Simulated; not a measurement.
# Calculated coordination and O-17 quadrupole coupling for VO2 under strain

Cell: an entry of the Crystallography Open Database (COD), relaxed with PBE at fixed cell and then changed (z stretched by 2 %, ions relaxed).

```cif
data_structure
_symmetry_space_group_name_H-M 'P 1'
_symmetry_Int_Tables_number 1
_cell_length_a 9.3900
_cell_length_b 2.9300
_cell_length_c 4.9878
_cell_angle_alpha 90.000
_cell_angle_beta 90.000
_cell_angle_gamma 90.000
_cell_volume 137.23
loop_
_atom_site_label
_atom_site_type_symbol
_atom_site_fract_x
_atom_site_fract_y
_atom_site_fract_z
_atom_site_occupancy
V1 V 0.14089 0.25000 0.07336 1
V2 V 0.85911 0.75000 0.92664 1
V3 V 0.35911 0.75000 0.57336 1
V4 V 0.64089 0.25000 0.42664 1
O5 O 0.76966 0.25000 0.14707 1
O6 O 0.23034 0.75000 0.85293 1
O7 O 0.73034 0.75000 0.64707 1
O8 O 0.26966 0.25000 0.35293 1
O9 O 0.96711 0.25000 0.80520 1
O10 O 0.03289 0.75000 0.19480 1
O11 O 0.53289 0.75000 0.30520 1
O12 O 0.46711 0.25000 0.69480 1
```

Atom numbers follow the list; atoms alike are taken as one site, whose name carries the number of the first.

Level of theory: DFT, PBE, plane waves and PAW, scalar-relativistic, collinear spin, 420 eV cutoff, Γ-centred 4×12×8 k-points, Fermi–Dirac smearing 0.05 eV. Start moments as typed (μB): 1 on each V, none on the rest.

Q(O-17) = -25.58 mb.

Question: Order the O environments from the weakest to the strongest quadrupole coupling.
A. O9: 3 V at 1.88–2.11 Å
B. O5: 3 V at 1.85–2.02 Å

Answer: A (0.875 MHz, η = 0.68), B (1.40 MHz, η = 0.22).

At O5 V_zz stands upright on the plane through its three neighbours (within 7°).

With no gap above 0.1 eV, as in a metal, the gradients converge slowly in k; expect changes of a tenth or more on a denser mesh. Semilocal functionals can leave a metal where correlation in the d or f shell opens a gap in the real compound, and that would change the values at and beside V. All moments are parallel here, as the start or the cell imposes; many such compounds order antiparallel, where fields and spin densities carried over to other atoms largely cancel. The magnetic order is the one that the run reached from its start moments, not necessarily the measured one.

The run behind this (12 atoms in its input) needed 2.5 min on 4 threads of Arm Neoverse V1, with a peak memory of 1.8 GiB. Command: `dft run input.yaml --threads 4 --pin off --max-ram 8192MiB --backend cpu --events-out ev --progress --plain --runs-dir out`. The host was shared, and the program was a development build.
